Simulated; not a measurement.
The elements of this relaxed trial crystal are hidden behind letters.

```
lattice vectors (Å)
   4.7902    0.0000    0.0000
   0.0000    4.7902    0.0000
   0.0000    0.0000    5.1024
fractional positions
X 0.5000 0.0000 0.4602
X 0.0000 0.5000 0.4602
Z 0.5000 0.5000 0.9302
Q 0.5000 0.0000 0.9785
Q 0.0000 0.5000 0.9785
Q 0.0000 0.0000 0.4754
```

Method: DFT PBE, scalar-relativistic, plane waves, PAW. The final run on the 6-atom cell used 420 eV, a Γ-centred 8×8×8 mesh, 0.10 eV smearing and no spin polarisation.

```
Space group                              : P4mm (No. 99)
Conventional cell                        : a = 4.790 Å, c = 5.102 Å
Volume per atom                          : 19.51 Å³
Density                                  : 4.85 g/cm³
Energy over the elements                 : −1.39 eV/atom
Gap on the 8×8×8 mesh of the 6-atom cell : 0 eV (a metal)
```

Energies are uncorrected and count from the elements' standard states at the same level.

Question: X is an s-block element of period 5, Z is a p-block element of period 5 and Q is a p-block element of period 2. Which elements are they?

Answer: X = Sr, Z = Sn, Q = O, so the formula is Sr2SnO3. Density times volume gives a mean mass of 4.85 × 19.51/1.6605 = 57.0 u per atom, and this set has 57.0 u. Sr has 3 O at 2.40–2.46 Å, 1 O at 2.64 Å, 4 Sr at 3.39 Å, 2 Sn at 3.39 Å and 2 Sn at 3.61 Å; Sn is surrounded by 4 O at 2.41 Å, 4 Sr at 3.39 Å and 4 Sr at 3.61 Å; O on a site of symmetry 2mm is surrounded by 2 Sn at 2.41 Å, 1 Sr at 2.46 Å and 1 Sr at 2.64 Å; 1 more site not described. Other sets within the hints have nearly the same mass, so mass alone doesn't settle it; this one was computed.

A structure relaxed within its symmetry needn't be a true minimum. Another cell of Sr2SnO3 relaxed alike, in P6/mmm, lies 68 meV/atom lower, so this cell isn't the stable form at this level.

Wall time of the runs with 6 atoms in the input, where recorded: PBE single point, 3.9 s; PBE cell relaxation (3 runs), 25 s to 2.4 min each. They ran on one thread of Intel Xeon 6975P-C (Granite Rapids). Launch command: `dft run input.yaml --threads 1 --pin off --max-ram 2560MiB --backend cpu --events-out ev --progress --plain --runs-dir out`. The times give a sense of scale, and aren't a controlled comparison. The hosts were shared, so the times are rough. The program was a development build.
